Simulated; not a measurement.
# HfC in the wurtzite structure

Method: PBE, scalar-relativistic; no spin polarisation; PAW, 420 eV, 12×12×6 k-mesh, Gaussian smearing of 0.05 eV. The datasets are the program's generated set soft_2.

```cif
data_structure
_symmetry_space_group_name_H-M 'P 1'
_symmetry_Int_Tables_number 1
_cell_length_a 3.8514
_cell_length_b 3.8514
_cell_length_c 4.6431
_cell_angle_alpha 90.000
_cell_angle_beta 90.000
_cell_angle_gamma 120.000
_cell_volume 59.65
loop_
_atom_site_label
_atom_site_type_symbol
_atom_site_fract_x
_atom_site_fract_y
_atom_site_fract_z
_atom_site_occupancy
Hf1 Hf 0.66667 0.33333 0.06659 1
Hf2 Hf 0.33333 0.66667 0.56659 1
C1 C 0.66667 0.33333 0.55861 1
C2 C 0.33333 0.66667 0.05861 1
```

The cell came from substitution into a structure type; whether the compound takes it is for experiment to say.

The geometry was relaxed with PBE and stays fixed; the gap of the first row includes a band path, the others are on their meshes. A negative pressure means that the level wants a smaller cell.

```csv
level,k-mesh,gap (eV),P (GPa),f electrons (Löwdin),rough cost (core-min)
PBE,12×12×6,metal,0.0,13.99,–
```

Problem. One more run on this cell gave a gap of zero (metallic), a pressure of -9.4 GPa. Which level was it?
A. PBEsol (12×12×6)
B. LDA (12×12×6)
C. PBE with spin–orbit coupling (12×12×6)
D. r²SCAN (12×12×6, 500 eV)

Solution. B.

Problem. One more run on this cell gave a gap of zero (metallic), a pressure of -5.2 GPa. Which level was it?
A. LDA (12×12×6)
B. r²SCAN (12×12×6, 500 eV)
C. PBE with spin–orbit coupling (12×12×6)
D. PBEsol (12×12×6)

Solution. D.

The levels offered and not asked for:
| level | k-mesh | gap (eV) | P (GPa) | f electrons (Löwdin) | rough cost (core-min) |
| --- | --- | --- | --- | --- | --- |
| r²SCAN | 12×12×6, 500 eV | metal | -1.7 | 13.99 | 0.6 |
| PBE with spin–orbit coupling | 12×12×6 | metal | -0.4 | 13.99 | 2.2 |

**Why the levels differ.**

To first order a pressure P at this geometry moves the equilibrium volume by ΔV/V ≈ P/B0, with B0 = 182 GPa from PBE's equation of state: r²SCAN −1.72/181.8 = −0.9 %, about 14.8 Å³/atom; PBEsol −5.15/181.8 = −2.8 %, about 14.5 Å³/atom; LDA −9.40/181.8 = −5.2 %, about 14.1 Å³/atom (from 14.91). These are estimates, not relaxations.

The pressures rise from LDA over PBEsol to PBE. The gradient terms favour an uneven density and so weaken the binding; PBEsol's are smaller than PBE's, and LDA has none.

Pressures are a third of the stress tensor's trace; costs are rough, on shared cores (Arm Neoverse V2).
